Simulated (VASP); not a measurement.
# BH: bond curve in the RPA

BH, molecule in box, 2 atoms in the cell. PBE, RPA total energies; PAW potentials B_GW, H_GW (PBE set).

## Input

INCAR.step1:
```
SYSTEM = BH
ALGO = Normal
EDIFF = 1E-8
ENCUT = 350
GGA = PE
ISMEAR = 0
LASPH = .TRUE.
LCHARG = .FALSE.
LREAL = .FALSE.
LWAVE = .TRUE.
PREC = Accurate
SIGMA = 0.01
```

INCAR.step2:
```
SYSTEM = BH
AEXX = 1.0
AGGAC = 0.0
ALDAC = 0.0
ALGO = Eigenval
EDIFF = 1E-8
ENCUT = 350
GGA = PE
HFRCUT = -1
ISMEAR = 0
LASPH = .TRUE.
LCHARG = .FALSE.
LHFCALC = .TRUE.
LREAL = .FALSE.
LWAVE = .FALSE.
NELM = 1
PREC = Accurate
PRECFOCK = Fast
SIGMA = 0.01
```

INCAR.step3:
```
SYSTEM = BH
ALGO = ACFDT
EDIFF = 1E-8
ENCUT = 350
GGA = PE
ISMEAR = 0
LASPH = .TRUE.
LCHARG = .FALSE.
LREAL = .FALSE.
LWAVE = .FALSE.
NOMEGA = 8
PREC = Accurate
PRECFOCK = Fast
SIGMA = 0.01
```

KPOINTS:
```
k-points
0
Gamma
  1 1 1
```

POSCAR.step1:
```
BH
1.0
    6.0000000000      0.0000000000      0.0000000000
    0.0000000000      6.0000000000      0.0000000000
    0.0000000000      0.0000000000      6.4000000000
B H
1 1
Direct
    0.5000000000      0.5000000000      0.4094921875
    0.5000000000      0.5000000000      0.5905078125
```

POSCAR.step4:
```
BH
1.0
    6.0000000000      0.0000000000      0.0000000000
    0.0000000000      6.0000000000      0.0000000000
    0.0000000000      0.0000000000      6.4000000000
B H
1 1
Direct
    0.5000000000      0.5000000000      0.4037187500
    0.5000000000      0.5000000000      0.5962812500
```

POSCAR.step7:
```
BH
1.0
    6.0000000000      0.0000000000      0.0000000000
    0.0000000000      6.0000000000      0.0000000000
    0.0000000000      0.0000000000      6.4000000000
B H
1 1
Direct
    0.5000000000      0.5000000000      0.3989062500
    0.5000000000      0.5000000000      0.6010937500
```

POSCAR.step10:
```
BH
1.0
    6.0000000000      0.0000000000      0.0000000000
    0.0000000000      6.0000000000      0.0000000000
    0.0000000000      0.0000000000      6.4000000000
B H
1 1
Direct
    0.5000000000      0.5000000000      0.3921640625
    0.5000000000      0.5000000000      0.6078359375
```

POSCAR.step13:
```
BH
1.0
    6.0000000000      0.0000000000      0.0000000000
    0.0000000000      6.0000000000      0.0000000000
    0.0000000000      0.0000000000      6.4000000000
B H
1 1
Direct
    0.5000000000      0.5000000000      0.3748359375
    0.5000000000      0.5000000000      0.6251640625
```

Commands (each step's output is kept before the next begins):
```
cat potpaw_PBE.64/B_GW/POTCAR potpaw_PBE.64/H_GW/POTCAR > POTCAR
cp INCAR.step1 INCAR
cp POSCAR.step1 POSCAR
mpirun -np 8 vasp_gam > vasp.out
cp INCAR.step2 INCAR
mpirun -np 8 vasp_gam > vasp.out
rm WAVECAR CHG
cp INCAR.step3 INCAR
mpirun -np 8 vasp_gam > vasp.out
rm WAVECAR CHG
cp INCAR.step1 INCAR
cp POSCAR.step4 POSCAR
mpirun -np 8 vasp_gam > vasp.out
cp INCAR.step2 INCAR
mpirun -np 8 vasp_gam > vasp.out
rm WAVECAR CHG
cp INCAR.step3 INCAR
mpirun -np 8 vasp_gam > vasp.out
rm WAVECAR CHG
cp INCAR.step1 INCAR
cp POSCAR.step7 POSCAR
mpirun -np 8 vasp_gam > vasp.out
cp INCAR.step2 INCAR
mpirun -np 8 vasp_gam > vasp.out
rm WAVECAR CHG
cp INCAR.step3 INCAR
mpirun -np 8 vasp_gam > vasp.out
rm WAVECAR CHG
cp INCAR.step1 INCAR
cp POSCAR.step10 POSCAR
mpirun -np 8 vasp_gam > vasp.out
cp INCAR.step2 INCAR
mpirun -np 8 vasp_gam > vasp.out
rm WAVECAR CHG
cp INCAR.step3 INCAR
mpirun -np 8 vasp_gam > vasp.out
rm WAVECAR CHG
cp INCAR.step1 INCAR
cp POSCAR.step13 POSCAR
mpirun -np 8 vasp_gam > vasp.out
cp INCAR.step2 INCAR
mpirun -np 8 vasp_gam > vasp.out
rm WAVECAR CHG
cp INCAR.step3 INCAR
mpirun -np 8 vasp_gam > vasp.out
```

## Result

- RPA: depth below the longest distance (meV/atom): 360
- PBE: depth below the longest distance (meV/atom): 337
- Exact exchange without correlation: depth below the longest distance (meV/atom): 453

Energy from the last point (meV/atom) against distance:

| A, bond length | PBE | Exact exchange, no correlation | RPA |
|---|---|---|---|
| 1.159 | -300.6 | -434.6 | -331.8 |
| 1.232 | -336.9 | -451.3 | -359.5 |
| 1.294 | -326.1 | -422.3 | -341.6 |
| 1.38 | -267.9 | -337.5 | -275.1 |
| 1.602 | 0 | 0 | 0 |

Distance at the minimum: RPA 1.23 Å, PBE 1.24 Å.

Limits: The box is 6 Å wide, so the molecule feels its copies and the curve isn't quite that of a free one.

VASP 6.6.1 took 105 s on 8 cores (Intel Xeon 6975P-C (Granite Rapids)), a shared host.
